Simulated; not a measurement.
An input:

```yaml
crystal:
  lattice:
    - [0.0, 2.7082441576, 2.7082441576]
    - [2.7082441576, 0.0, 2.7082441576]
    - [2.7082441576, 2.7082441576, 0.0]
  atoms:
    - { symbol: Re, position: [0.125, 0.125, 0.125] }
    - { symbol: Re, position: [0.875, 0.875, 0.875] }
hamiltonian:
  xc: pbesol
  pseudopotentials:
    kind: paw
    paw:
      Re: "pseudopotentials/Re.paw"
basis:
  ecutwfc: 420
  fft_grid_basis: typed
kpoints:
  mp_grid: { grid: [10, 10, 10], shift: [0, 0, 0] }
magnetization:
  spin_polarized: false
scf:
  occupations: { method: fermi_dirac, width: 0.1 }
relax:
  max_steps: 60
  f_tol: 0.01
  cell: {}
```

and its output:

```
Warning: the record states the generating functional pbe (its physics header spells it `PBE`), which answers neither for hamiltonian.xc's functional nor for the pbesol family's — results may be inconsistent (PPs are generated against a specific XC)
Engine: dft, x86_64-unknown-linux-gnu
Pseudopotentials: kind: paw
Pseudopotential: Re, paw, valence charge 15, recommended cutoff 420 eV (normal) 
Functional definition: PBEsol
  exchange = pbesol_x
  correlation = pbesol_c
Crystal: 2 atoms, lattice volume = 39.728 Å³
Basis set: ecut = 420 eV, 749 PW (Γ), exchange–correlation on 54×54×54 points (8 copies of the dense FFT grid, shifted against one another)
Bands: 19, of which v1, the nominal top of the filled ones, is band 15 counted from 1 (14 counted from 0)
Symmetry: 48 space group operations
Space group: Fd-3m (ITA 227), of the structure as read, at distance tolerance 3.4e-5 Å
k-points: 47 of 1000
Non-local potential: Re, projectors of the file, l = 0: 3, l = 1: 2, l = 2: 2, l = 3: 1
PAW form: soft (Blöchl's): semilocal exchange-correlation on the pseudo side does not see the compensation charge
PAW frozen core: Re, regenerated for the run's functional, and the local potential with it (the file was generated under x = pbe(κ = 0.804, μ = 0.2195149727645171), c = pbe(β = 0.06672455060314922))
PAW one-centre angular grid: Re, 590 points (default); XC on 64 Gauss nodes
Initial density: superposition of atomic densities (neutral atoms: chi_scale 0, normalization atom), corrected by the library's trained network
Initial wavefunctions: pseudopotential atomic-orbital guess
Functional: x = pbesol(κ = 0.804, μ = 0.12345679012345678), c = pbesol(β = 0.046)
SCF iter   1: F=—  HF=-21470.627557 eV  |F-HF|=—  |Δ(HF+E_count)|=         —  Δρ=7.22e-3  dr2=7.48e-3  ethr=1.77e-3  ⟨swp⟩=5.0  Hψ=3844  notcnv=0
SCF iter   2: F=—  HF=-21470.627622 eV  |F-HF|=—  |Δ(HF+E_count)|=   6.48e-5  Δρ=4.31e-3  dr2=2.96e-3  ethr=2.49e-5  ⟨swp⟩=1.7  Hψ=1336  notcnv=0
SCF iter   3: F=—  HF=-21470.627918 eV  |F-HF|=—  |Δ(HF+E_count)|=   2.96e-4  Δρ=5.05e-4  dr2=7.54e-5  ethr=9.85e-6  ⟨swp⟩=1.5  Hψ=977  notcnv=0
SCF iter   4: F=—  HF=-21470.627939 eV  |F-HF|=—  |Δ(HF+E_count)|=   2.08e-5  Δρ=1.17e-4  dr2=7.63e-6  ethr=2.51e-7  ⟨swp⟩=1.9  Hψ=1076  notcnv=0
SCF iter   5: F=—  HF=-21470.627940 eV  |F-HF|=—  |Δ(HF+E_count)|=   1.20e-6  Δρ=3.12e-5  dr2=4.44e-7  ethr=2.54e-8  ⟨swp⟩=2.0  Hψ=1156  notcnv=0
SCF iter   6: F=-21470.627940 eV  HF=-21470.627940 eV  |F-HF|=1.42e-9  |Δ(HF+E_count)|=   1.77e-8  Δρ=4.74e-6  dr2=7.24e-9  ethr=3.33e-10  ⟨swp⟩=4.0  Hψ=2843  notcnv=0
SCF 1 converged in 6 iterations: F = -21470.627940 eV  dr2 = 7.24e-9
relax step   1: F+E_penalty+E_count = -21470.62794019 eV  Δ(F+E_penalty+E_count) = +0.000e0 eV  max|allowed force component| = 2.313e-17 eV/Å  Δτ_max = 0.0000 Å  P = +22.801 GPa  Ω = 39.728 Å³  (6 SCF iters, dr2 threshold 1.00e-7 eV, accepted)
Crystal: 2 atoms, lattice volume = 45.826 Å³
...
Initial wavefunctions: pseudopotential atomic-orbital guess (no wavefunctions were taken with the density)
iter 1 solved again at ethr=1.97e-7 eV; its pass at ethr=3.10e-3 eV (dr2=5.91e-5 eV) is discarded
SCF iter   1: F=—  HF=-21470.893488 eV  |F-HF|=—  |Δ(HF+E_count)|=         —  Δρ=2.59e-4  dr2=3.62e-6  ethr=1.97e-7  ⟨swp⟩=3.0  Hψ=5985  notcnv=0
SCF iter   2: F=—  HF=-21470.893490 eV  |F-HF|=—  |Δ(HF+E_count)|=   1.80e-6  Δρ=1.33e-4  dr2=9.09e-7  ethr=1.21e-8  ⟨swp⟩=1.6  Hψ=1239  notcnv=0
SCF iter   3: F=—  HF=-21470.893491 eV  |F-HF|=—  |Δ(HF+E_count)|=   1.54e-6  Δρ=5.68e-6  dr2=3.35e-9  ethr=3.03e-9  ⟨swp⟩=2.2  Hψ=1421  notcnv=0
SCF iter   4: F=—  HF=-21470.893491 eV  |F-HF|=—  |Δ(HF+E_count)|=   2.21e-9  Δρ=7.06e-7  dr2=1.53e-10  ethr=1.12e-11  ⟨swp⟩=2.1  Hψ=1297  notcnv=0
iter 5 did not close the SCF: its close was put off for the readings that it lacked (scf_convergence_deferred on its scf_iter line)
SCF iter   5: F=-21470.893491 eV  HF=-21470.893491 eV  |F-HF|=3.64e-12  |Δ(HF+E_count)|=  4.00e-11  Δρ=1.01e-7  dr2=7.45e-12  ethr=1.00e-12  ⟨swp⟩=1.7  Hψ=1039  notcnv=0
SCF iter   6: F=-21470.893491 eV  HF=-21470.893491 eV  |F-HF|=7.28e-12  |Δ(HF+E_count)|=  7.28e-12  Δρ=3.59e-8  dr2=7.20e-13  ethr=1.00e-12  ⟨swp⟩=4.0  Hψ=3571  notcnv=0
SCF 5 converged in 6 iterations: F = -21470.893491 eV  dr2 = 7.20e-13
relax step   5: F+E_penalty+E_count = -21470.89349142 eV  Δ(F+E_penalty+E_count) = -2.725e-3 eV  max|allowed force component| = 1.342e-16 eV/Å  Δτ_max = 0.0000 Å  P = -0.013 GPa  Ω = 43.787 Å³  stress off target by 1.34e-2 GPa  SCF on the basis re-selected at this cell (its energy is not comparable with the rows above)  (6 SCF iters)
basis re-selected at this cell: Δ(F+E_penalty+E_count) = -2.725e-3 eV, ΔP = +0.019 GPa vs the last step (what re-selecting the basis moved, of the pressure what is left beyond the Pulay correction that the steps carried, after the strain that the cell walked since its last selection, with what the two solves' SCF thresholds leave and, on support functions, any second-order correction that the steps lacked; it is no measure of the basis error at this ecutwfc). This SCF's stress stands 1.34e-2 GPa from its target on what of the cell is left free (relax.cell.stress_tol is 5.00e-2 GPa) and its largest allowed force component is 1.34e-16 eV/Å (relax.f_tol is 1.00e-2 eV/Å): within both
SCF converged after 6 iterations
Free energy (F): -21470.893491 eV
Harris-Foulkes:  -21470.893491 eV  (|F-HF|=7.28e-12)
Internal energy: -21470.847633 eV  (E = F + TS)
E sigma→0 (E₀):  -21470.870562 eV
Entropy (-TS):   -0.045858 eV (-22.929 meV/atom)
Fermi energy:    14.309825 eV
--- Per-component energies (eV) ---
  E_band       = -417.740466
  E_kinetic    = 1078.302037
  E_local      = -2646.976258  (includes V_loc(G=0)·N_el)
  E_nonlocal   = 109.831898
  E_hartree    = 968.747528
  E_xc         = -797.591479
  E_vxc        = -601.781159  (∫ρ·V_xc dr)
  E_paw        = -17064.293664  (= ΣΔE_a)
  E_vpaw       = -294.611916  (= ΣTr[D̂ρ^β])
  E_aug_tail   = -0.000149  (compensation charges beyond the density's cutoff)
  E_ewald      = -3119.334068
  E_core_change = 0.466523  (= ΣΔE_core)
  E_smearing   = -0.045858  (= −TS)
  E_closure    = 0.000000  (closes the sum)
  Σ components = -21470.893491   (vs F -21470.893491, Δ=0.00e0)
--- Forces (eV/Å), atoms counted from 1 ---
  atom   1  Re     0.00000000     0.00000000    -0.00000000
  atom   2  Re    -0.00000000    -0.00000000     0.00000000
  max |Σ_I F_I| component: 5.55e-17 eV/Å
--- Stress (GPa, compression-positive) ---
       -0.013406       0.000000       0.000000
        0.000000      -0.013406       0.000000
        0.000000      -0.000000      -0.013406
  P = ⅓ Tr σ = -0.0134 GPa (-0.134 kbar)
--- Relaxed structure (4 steps of the walk, 4 accepted, 1 SCFs on fresh bases) ---
  F+E_penalty+E_count = -21470.89349142 eV   max|allowed force component| = 1.342e-16 eV/Å   (the final SCF, on the basis selected at the relaxed cell)
  cell:  # Å, volume = 43.7874 Å³
    - [-8.980593323095717e-34, 2.7975195330961093, 2.7975195330961093]
    - [2.7975195330961093, 1.2419969445300242e-33, 2.7975195330961093]
    - [2.7975195330961093, 2.7975195330961093, -1.834333931842412e-33]
  atoms:
    - { symbol: Re, position: [0.125, 0.125, 0.125] }
    - { symbol: Re, position: [0.8749999999999999, 0.8749999999999999, 0.8749999999999999] }
```

The PBEsol relaxation behind this (2 atoms in its input) took 4 s (wall time) on 2 threads of Intel Xeon 6975P-C (Granite Rapids). The host was shared with other jobs. The program was a development build.
